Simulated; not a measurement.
Method: DFT PBE, scalar-relativistic, plane waves, PAW. All cells share a 420 eV cutoff and Γ-centred k meshes spaced at most about 0.3 Å⁻¹ (about 0.25 or finer for metals, 2π included). No spin polarisation.

Each guess is relaxed in cell and atoms at zero pressure, on a coarse mesh first where it starts far from rest and then on a converged one. The steps can't lower the symmetry of the start, but it can rise. Energies are static (0 K, no zero-point motion).

Two unrelaxed guesses for Ge₂F:

Guess 1.

```xyz
3
Lattice="3.5374 0.0000 0.0000 -1.7687 3.0635 0.0000 0.0000 0.0000 3.9204" Properties=species:S:1:pos:R:3 pbc="T T T"
Ge    0.0000    2.0423    1.9602
Ge    1.7687    1.0211    1.9602
F     0.0000    0.0000    0.0000
```

Guess 2.

```xyz
3
Lattice="0.0000 1.9818 6.2341 1.8830 0.0000 6.2341 1.8830 1.9818 0.0000" Properties=species:S:1:pos:R:3 pbc="T T T"
Ge    1.8830    1.9818    4.2464
Ge    1.8830    1.9818    8.2217
F     0.0000    0.0000    0.0000
```

**Question.** Do they relax into the same structure? If not, which is lower?

**Answer.** No. Guess 2 ends lower, by 67 meV/atom. Guess 1: P6/mmm at 14.2 Å³/atom → P6/mmm at 16.1 Å³/atom; Guess 2: Fmmm at 15.5 Å³/atom → Fmmm at 16.3 Å³/atom. Counting F atoms around Ge (those within 1.25 times the shortest such distance or 1.15 times the sum of covalent radii; the shortest distance is added where it is long for a bond), the end of guess 1 has Ge 6 from 2.9 Å and the end of guess 2 has Ge 2 from 2.4 Å. The end of guess 1 holds Ge–Ge nets (shortest 2.52 Å); in the end of guess 2 the shortest Ge–Ge distance is 2.88 Å, near bonding range too. End of guess 1. Conventional cell: a = 4.364 Å, c = 2.931 Å. Ge has 3 Ge at 2.52 Å, 6 F at 2.91 Å and 2 Ge at 2.93 Å; F has 12 Ge at 2.91 Å and 2 F at 2.93 Å (long contacts). End of guess 2. Conventional cell: a = 2.877 Å, b = 5.157 Å, c = 13.181 Å. Ge has 2 F at 2.42 Å; F is surrounded by 4 Ge at 2.42 Å.

Ends held by symmetry can be saddle points. Neither end is the lowest form computed: that has space group Immm (No. 71) and lies 148 meV/atom below the better end. No dispersion correction is applied, so the spacing and binding between layers, chains or molecules are poorly described (Fmmm), and this can change margins and order among such cells. In Fmmm, P6/mmm an odd number of electrons in the primitive cell allows no gap without spin; a larger cell or a magnetic state could open one. Some structure types and database cells were kept out of the candidates from the start, so a known form may be missing.
